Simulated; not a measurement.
# (10−10) slab of wurtzite CdTe, 29.1 Å thick as cut, bare faces

All numbers below come from DFT, PBEsol, PAW, plane waves.

Command:

```sh
dft run in.yaml --threads 8 --pin off --max-ram 118750MiB --runs-dir r --events-out ev --progress --plain --backend cuda --devices 0,
```

The input less its lattice and atoms:

```yaml
kpoints:
  mp_grid: { grid: [4, 6, 1] }
hamiltonian:
  xc: pbesol
scf:
  occupations: { method: fermi_dirac, width: 0.01 }
relax:
  f_tol: 0.03
  max_steps: 80
  escape_saddle: false
  adjacent_minimum: "off"
output:
  forces: true
  eigenvalues: true
  populations: true
```

Start:

```
Cd Te
1.0
     0.00000    0.00000    7.51338
     4.58438    0.00000    0.00000
     0.00000   42.11471    0.00000
Cd Te
16 16
Direct
  0.00853 0.99420 0.18643
  0.00185 0.50500 0.27995
  0.00106 0.00161 0.37450
  0.99435 0.50677 0.46915
  0.99776 0.99745 0.56237
  0.99879 0.49484 0.65718
  0.00365 0.99677 0.75166
  0.00007 0.50695 0.84542
  0.49783 0.50233 0.15473
  0.50654 0.99718 0.24799
  0.49757 0.49711 0.34259
  0.50068 0.99121 0.43629
  0.50656 0.49451 0.53168
  0.49570 0.00589 0.62542
  0.49696 0.49878 0.72019
  0.50309 0.00146 0.81394
  0.37241 0.00292 0.18560
  0.37510 0.50350 0.28013
  0.37612 0.00032 0.37457
  0.37093 0.50678 0.46857
  0.37208 0.00076 0.56310
  0.37298 0.49948 0.65762
  0.37333 0.99949 0.75111
  0.37706 0.50579 0.84534
  0.87612 0.50626 0.15413
  0.87756 0.00276 0.24893
  0.87206 0.50097 0.34252
  0.87766 0.99205 0.43641
  0.87559 0.49497 0.53220
  0.87836 0.99569 0.62560
  0.87461 0.49832 0.72006
  0.88010 0.00733 0.81493
```

Steps:

| step | energy less the first (eV) | largest force component (eV/Å) |
| --- | --- | --- |
| start | 0.000 | 0.891 |
| 1 | -0.629 | 0.564 |
| 2 | -0.927 | 0.412 |
| 3 | -1.100 | 0.169 |
| 4 | -1.145 | 0.067 |
| 5 | -1.151 | 0.031 |
| 6 | -1.152 | 0.007 |

A structure on the way, about -0.93 eV from the start:

```
Cd Te
1.0
     0.00000    0.00000    7.51338
     4.58438    0.00000    0.00000
     0.00000   42.11471    0.00000
Cd Te
16 16
Direct
  0.98270 0.99861 0.18452
  0.99714 0.50299 0.27993
  0.99936 0.00096 0.37414
  0.99763 0.49987 0.46883
  0.99962 0.99665 0.56300
  0.99922 0.49627 0.65729
  0.00031 0.99832 0.75150
  0.03295 0.50751 0.83830
  0.53186 0.50373 0.16181
  0.50306 0.00042 0.24850
  0.49939 0.49909 0.34269
  0.50005 0.99782 0.43699
  0.50039 0.49717 0.53139
  0.49789 0.00194 0.62571
  0.49509 0.49926 0.72026
  0.48301 0.00209 0.81546
  0.36841 0.00373 0.18522
  0.37305 0.50072 0.27949
  0.37384 0.99965 0.37397
  0.37361 0.49874 0.46859
  0.37396 0.99751 0.56267
  0.37405 0.50144 0.65711
  0.37337 0.99939 0.75123
  0.38763 0.50288 0.84893
  0.88590 0.50044 0.15092
  0.87485 0.00310 0.24881
  0.87392 0.50055 0.34294
  0.87415 0.99987 0.43721
  0.87432 0.49673 0.53162
  0.87290 0.99660 0.62580
  0.87086 0.49852 0.72045
  0.86854 0.00685 0.81504
```

End:

```xyz
32
Lattice="0.0000 0.0000 7.5134 4.5844 0.0000 0.0000 0.0000 42.1147 0.0000" Properties=species:S:1:pos:R:3 pbc="T T T"
Cd    0.0024    7.7259    7.3740
Cd    2.2941   11.7636    7.4680
Cd    0.0016   15.7524    7.4873
Cd    2.2932   19.7262    7.4914
Cd    0.0004   23.6936    7.4911
Cd    2.2928   27.6542    7.4947
Cd    0.0013   31.6055    7.4784
Cd    2.2933   34.9117    0.4403
Cd    2.2939    7.2038    4.1996
Cd    0.0020   10.5100    3.7232
Cd    2.2939   14.4620    3.7384
Cd    0.0011   18.4219    3.7364
Cd    2.2930   22.3899    3.7338
Cd    0.0007   26.3623    3.7306
Cd    2.2933   30.3515    3.7094
Cd    0.0019   34.3897    3.6143
Te    0.0019    7.8485    2.7653
Te    2.2941   11.8222    2.7747
Te    0.0017   15.7772    2.7891
Te    2.2933   19.7427    2.7920
Te    0.0008   23.7134    2.7913
Te    2.2929   27.6906    2.7925
Te    0.0011   31.6850    2.7849
Te    2.2942   35.8560    2.9670
Te    2.2948    6.2597    6.7263
Te    0.0020   10.4302    6.5432
Te    2.2938   14.4242    6.5495
Te    0.0011   18.4021    6.5497
Te    2.2927   22.3726    6.5476
Te    0.0006   26.3390    6.5455
Te    2.2935   30.2935    6.5297
Te    0.0013   34.2666    6.5197
```

The calculation finished and met its thresholds.

Time: 47 s of wall time on one NVIDIA GB300 with 8 processor threads, on a host shared with other runs; peak host memory 3.3 GiB.

Task: How much energy did the relaxation gain, and which atom moved most?

Result: 1.15 eV in 6 steps, from a start with small random displacements; atom 9 (Cd) moved 0.83 Å, the median atom 0.06 Å (drift of the whole cell removed).
